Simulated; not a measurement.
**Structure search for Rb3NaO2**

Computed with DFT PBE, scalar-relativistic, plane waves, PAW. Settings: cutoff 420 eV, Γ-centred meshes spaced at most about 0.3 Å⁻¹, and about 0.25 Å⁻¹ or finer for metals (2π included), Gaussian smearing. No spin polarisation.

Energies over the elements count from the elements' standard structures at the same level (O₂ as a molecule), with no fitted energy shifts.

Temperature and zero-point effects are left out. The comparison covers the computed candidates alone. For metals, differences of a few meV/atom aren't resolved. Kohn–Sham gaps at this level usually fall short of measured ones. A magnetic state wasn't ruled out in cells without spin, among them I4/mmm, Cmmm, P-3m1.

Invented guesses were relaxed alike, and ends that match in structure were merged. ΔE counts from the first row. Coordination counts O atoms around Na and Rb (those within 1.25 times the shortest such distance or 1.15 times the sum of covalent radii; a plus sign parts nearer from farther groups; the shortest distance is added where it is long for a bond; a slash parts the counts of unlike sites).

```tsv
#	reached from	type and space group	atoms	Å³/atom	coordination	ΔE (meV/atom)	gap on mesh (eV)
1	a relaxed cell, shaken at random and relaxed again	Pmc2_1 (No. 26)	12	25.3	Rb 3/3+1/4, Na 3	0	1.07
2	Fe2AsS3 type (Pm)	Pm (No. 6)	6	26.8	Rb 2+1/3, Na 3	1	0.61
3	Li3MnAs2 type (P-4m2)	P-4m2 (No. 115)	6	24.3	Rb 4, Na 4 from 2.8 Å	55	1.14
4	random cell	I4/mmm (No. 139)	6	28.7	Rb 2/4, Na 2	98	0.00
5	random cell	Cmmm (No. 65)	6	29.0	Rb 2/4, Na 2	124	0.00
6	random cell	P-3m1 (No. 164)	6	34.5	Rb 2/3, Na 2	125	0.00
```

The first two are tied within the noise. The first: Space group Pmc2_1 (No. 26), orthorhombic, a = 4.232 Å, b = 5.407 Å, c = 13.251 Å. Rb on its first site has 3 O at 2.84–2.88 Å, 1 O at 3.19 Å, 6 Rb at 3.42–3.55 Å, 2 Na at 4.14 Å and 2 Rb at 4.23 Å; Rb on its second site has 4 O at 2.91–3.04 Å, 1 Na at 3.22 Å, 4 Rb at 3.42–3.55 Å, 1 Na at 3.75 Å, 2 Rb at 3.80 Å and 2 Rb at 4.23 Å; Rb on its third site has 3 O at 2.73–2.82 Å, 2 Na at 3.09 Å, 2 Rb at 3.44–3.46 Å, 2 Rb at 3.80 Å, 1 O at 3.93 Å, 2 Na at 3.98 Å and 2 Rb at 4.23 Å; Na is surrounded by 3 O at 2.39–2.45 Å, 3 Rb at 3.09–3.22 Å, 1 Rb at 3.75 Å and 4 Rb at 3.98–4.14 Å; O on its first site is surrounded by 1 Na at 2.39 Å and 6 Rb at 2.73–3.04 Å; 1 more site not described. Its energy over the elements is −0.938 eV/atom. It lies below the elements, which doesn't yet make it stable against other compounds or structures. An observed structure of this formula, if there is one, may be missing.

```xyz
12
Lattice="4.2324 0.0000 0.0000 0.0000 5.4065 0.0000 0.0000 0.0000 13.2511" Properties=species:S:1:pos:R:3 pbc="T T T"
Rb    2.1162    1.7338    6.9301
Rb    2.1162    3.6727    0.3046
Rb    0.0000    4.5216    6.3121
Rb    0.0000    0.8850   12.9376
Rb    2.1162    2.5984   10.2852
Rb    2.1162    2.8081    3.6597
Na    0.0000    4.7192    9.5300
Na    0.0000    0.6873    2.9045
O     0.0000    3.6457   11.6635
O     0.0000    1.7608    5.0380
O     2.1162    4.6084    8.3066
O     2.1162    0.7981    1.6810
```

The second: Space group Pm (No. 6), monoclinic, a = 6.216 Å, b = 4.171 Å, c = 6.282 Å, β = 98.4°. Rb on its first site is surrounded by 3 O at 2.74–2.84 Å, 1 Na at 3.07 Å, 4 Rb at 3.77–3.79 Å and 6 Rb at 4.06–4.17 Å; Rb on its second site is surrounded by 2 O at 2.74 Å, 1 O at 3.11 Å, 2 Na at 3.40 Å, 1 Rb at 3.52 Å, 1 O at 3.63 Å, 2 Rb at 3.79 Å, 6 Rb at 4.10–4.26 Å and 2 Na at 4.15 Å; Na has 3 O at 2.35–2.38 Å, 1 Rb at 3.07 Å, 4 Rb at 3.40–3.43 Å, 4 Rb at 4.15–4.17 Å and 2 Na at 4.17 Å; around O on its first site lie 2 Na at 2.38 Å, 2 Rb at 2.84 Å and 2 Rb at 3.08–3.11 Å; 2 more sites not described. Counting O atoms around Na and Rb, the first has Rb 3/3+1/4, Na 3 and the second has Rb 2+1/3, Na 3. Cells relaxed within their symmetry can be saddle points.

```
Rb Na O
1.0
     6.21577    0.00000    0.00000
     0.00000    4.17089    0.00000
    -0.92166    0.00000    6.21374
Rb Na O
3 1 2
Direct
  0.41876 0.50000 0.50549
  0.60458 0.00000 0.06330
  0.97541 0.00000 0.69045
  0.04172 0.50000 0.12940
  0.18025 0.00000 0.27192
  0.75379 0.50000 0.84173
```
